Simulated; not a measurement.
Geometry optimisation: input, command and trajectory.

```yaml
crystal:
  lattice:
    - [-2.4167795475, 2.4167795475, 1.4957269952]
    - [2.4167795475, -2.4167795475, 1.4957269952]
    - [2.4167795475, 2.4167795475, -1.4957269952]
  atoms:
    - { symbol: B, position: [0.6, 0.2, 0.8] }
    - { symbol: B, position: [0.8, 0.6, 0.4] }
    - { symbol: B, position: [0.4, 0.8, 0.2] }
    - { symbol: B, position: [0.2, 0.4, 0.6] }
    - { symbol: C, position: [0.0, 0.0, 0.0] }
basis:
  ecutwfc: 420
kpoints:
  mp_grid: { grid: [6, 6, 6] }
hamiltonian:
  xc: pbe
scf:
  occupations: { method: gaussian, width: 0.1 }
  lower_state_search: "off"
output:
  forces: true
  stress: true
  eigenvalues: true
relax:
  adjacent_minimum: "off"
  f_tol: 0.04
  max_steps: 70
  cell: { stress_tol: 0.4 }
```

```bash
dft run input.yaml --threads 1 --pin off --max-ram 2560MiB --backend cpu --events-out ev --progress --plain --runs-dir out
```

All numbers below come from DFT PBE, scalar-relativistic, plane waves, PAW.

Of 17 frames 10 are shown, positions in Å and forces in eV/Å; the SCF threshold varies from step to step. Steps run on the plane waves of an earlier cell, with a Pulay correction in the pressure. The basis is chosen afresh for the last frame, the zero of the energies, and at times for earlier ones too; energy and pressure step there, also at an unchanged geometry. Here that happened at step 15 (-2 meV/atom, 0.4 GPa); the frames before carry an error of that size. The mark taken_back stands on steps that the optimiser undid.

```xyz
5
Lattice="-2.4168 2.4168 1.4957 2.4168 -2.4168 1.4957 2.4168 2.4168 -1.4957" Properties=species:S:1:pos:R:3:forces:R:3 pbc="T T T" step=1 free_energy_over_end_meV_per_atom=547.25 pressure_GPa=-26.76
B     0.9667    2.9001    0.0000   -0.4986   -0.5686    0.0000
B     0.4834    1.4501    1.4957   -0.5686    0.4986    0.0000
B     1.4501   -0.4834    1.4957    0.4986    0.5686    0.0000
B     1.9334    0.9667    0.0000    0.5686   -0.4986    0.0000
C     0.0000    0.0000    0.0000    0.0000    0.0000    0.0000
5
Lattice="-2.2658 2.2658 1.4036 2.2658 -2.2658 1.4036 2.2658 2.2658 -1.4036" Properties=species:S:1:pos:R:3:forces:R:3 pbc="T T T" step=3 free_energy_over_end_meV_per_atom=415.24 pressure_GPa=14.54
B     0.8460    2.6163    0.0000    0.6446   -0.3058    0.0000
B     0.3505    1.4199    1.4036   -0.3058   -0.6446    0.0000
B     1.4199   -0.3505    1.4036   -0.6446    0.3058    0.0000
B     1.9153    0.8460    0.0000    0.3058    0.6446    0.0000
C     0.0000    0.0000    0.0000    0.0000    0.0000    0.0000
5
Lattice="-2.3746 2.3746 1.3653 2.3746 -2.3746 1.3653 2.3746 2.3746 -1.3653" Properties=species:S:1:pos:R:3:forces:R:3 pbc="T T T" step=5 free_energy_over_end_meV_per_atom=308.95 pressure_GPa=-3.92
B     0.9364    2.6343    0.0000    0.2497   -0.9764    0.0000
B     0.2596    1.4383    1.3653   -0.9764   -0.2497    0.0000
B     1.4383   -0.2596    1.3653   -0.2497    0.9764    0.0000
B     2.1150    0.9364    0.0000    0.9764    0.2497    0.0000
C     0.0000    0.0000    0.0000    0.0000    0.0000    0.0000
5
Lattice="-2.4376 2.4376 1.3244 2.4376 -2.4376 1.3244 2.4376 2.4376 -1.3244" Properties=species:S:1:pos:R:3:forces:R:3 pbc="T T T" step=6 free_energy_over_end_meV_per_atom=192.87 pressure_GPa=-6.27
B     0.9977    2.5661    0.0000    0.5273   -0.7924    0.0000
B     0.1285    1.4399    1.3244   -0.7924   -0.5273    0.0000
B     1.4399   -0.1285    1.3244   -0.5273    0.7924    0.0000
B     2.3091    0.9977    0.0000    0.7924    0.5273    0.0000
C     0.0000    0.0000    0.0000    0.0000    0.0000    0.0000
5
Lattice="-2.5169 2.5169 1.2169 2.5169 -2.5169 1.2169 2.5169 2.5169 -1.2169" Properties=species:S:1:pos:R:3:forces:R:3 pbc="T T T" step=8 free_energy_over_end_meV_per_atom=81.43 pressure_GPa=-0.19
B     1.1282    2.4674    0.0000    0.8291    0.3899    0.0000
B    -0.0495    1.3887    1.2169    0.3899   -0.8291    0.0000
B     1.3887    0.0495    1.2169   -0.8291   -0.3899    0.0000
B     2.5664    1.1282    0.0000   -0.3899    0.8291    0.0000
C     0.0000    0.0000    0.0000    0.0000    0.0000    0.0000
5
Lattice="-2.5465 2.5465 1.1966 2.5465 -2.5465 1.1966 2.5465 2.5465 -1.1966" Properties=species:S:1:pos:R:3:forces:R:3 pbc="T T T" step=10 free_energy_over_end_meV_per_atom=27.59 pressure_GPa=2.66 taken_back
B     1.2109    2.5701    0.0000    0.6649   -0.1844    0.0000
B     0.0237    1.3356    1.1966   -0.1844   -0.6649    0.0000
B     1.3356   -0.0237    1.1966   -0.6649    0.1844    0.0000
B     2.5228    1.2109    0.0000    0.1844    0.6649    0.0000
C     0.0000    0.0000    0.0000    0.0000    0.0000    0.0000
5
Lattice="-2.6068 2.6068 1.1808 2.6068 -2.6068 1.1808 2.6068 2.6068 -1.1808" Properties=species:S:1:pos:R:3:forces:R:3 pbc="T T T" step=12 free_energy_over_end_meV_per_atom=2.71 pressure_GPa=-0.07
B     1.2911    2.6063    0.0000    0.0400    0.0037    0.0000
B    -0.0005    1.3157    1.1808    0.0037   -0.0400    0.0000
B     1.3157    0.0005    1.1808   -0.0400   -0.0037    0.0000
B     2.6073    1.2911    0.0000   -0.0037    0.0400    0.0000
C     0.0000    0.0000    0.0000    0.0000    0.0000    0.0000
5
Lattice="-2.6008 2.6008 1.1872 2.6008 -2.6008 1.1872 2.6008 2.6008 -1.1872" Properties=species:S:1:pos:R:3:forces:R:3 pbc="T T T" step=13 free_energy_over_end_meV_per_atom=2.47 pressure_GPa=0.36
B     1.2922    2.6026    0.0000   -0.0130   -0.0133    0.0000
B     0.0019    1.3085    1.1872   -0.0133    0.0130    0.0000
B     1.3085   -0.0019    1.1872    0.0130    0.0133    0.0000
B     2.5989    1.2922    0.0000    0.0133   -0.0130    0.0000
C     0.0000    0.0000    0.0000    0.0000    0.0000    0.0000
5
Lattice="-2.6038 2.6038 1.1855 2.6038 -2.6038 1.1855 2.6038 2.6038 -1.1855" Properties=species:S:1:pos:R:3:forces:R:3 pbc="T T T" step=15 free_energy_over_end_meV_per_atom=0.04 pressure_GPa=0.44
B     1.2931    2.6038    0.0000    0.0120    0.0000    0.0000
B     0.0000    1.3107    1.1855    0.0000   -0.0120    0.0000
B     1.3107    0.0000    1.1855   -0.0120    0.0000    0.0000
B     2.6038    1.2931    0.0000    0.0000    0.0120    0.0000
C     0.0000    0.0000    0.0000    0.0000    0.0000    0.0000
5
Lattice="-2.6075 2.6075 1.1861 2.6075 -2.6075 1.1861 2.6075 2.6075 -1.1861" Properties=species:S:1:pos:R:3:forces:R:3 pbc="T T T" step=17 free_energy_over_end_meV_per_atom=0.00 pressure_GPa=-0.07
B     1.2970    2.6075    0.0000    0.0010   -0.0001    0.0000
B     0.0000    1.3105    1.1861   -0.0001   -0.0010    0.0000
B     1.3105    0.0000    1.1861   -0.0010    0.0001    0.0000
B     2.6074    1.2970    0.0000    0.0001    0.0010    0.0000
C     0.0000    0.0000    0.0000    0.0000    0.0000    0.0000
```

The start puts this composition into another compound's structure type, which needn't suit it. At the end the space group is I4/mmm (tolerance 0.05 Å).

Time: 84 s on 1 thread of Intel(R) Xeon(R) Processor @ 2.50GHz (Skylake/Cascade Lake), on a shared host, peak memory 0.33 GiB.

The k mesh is coarse.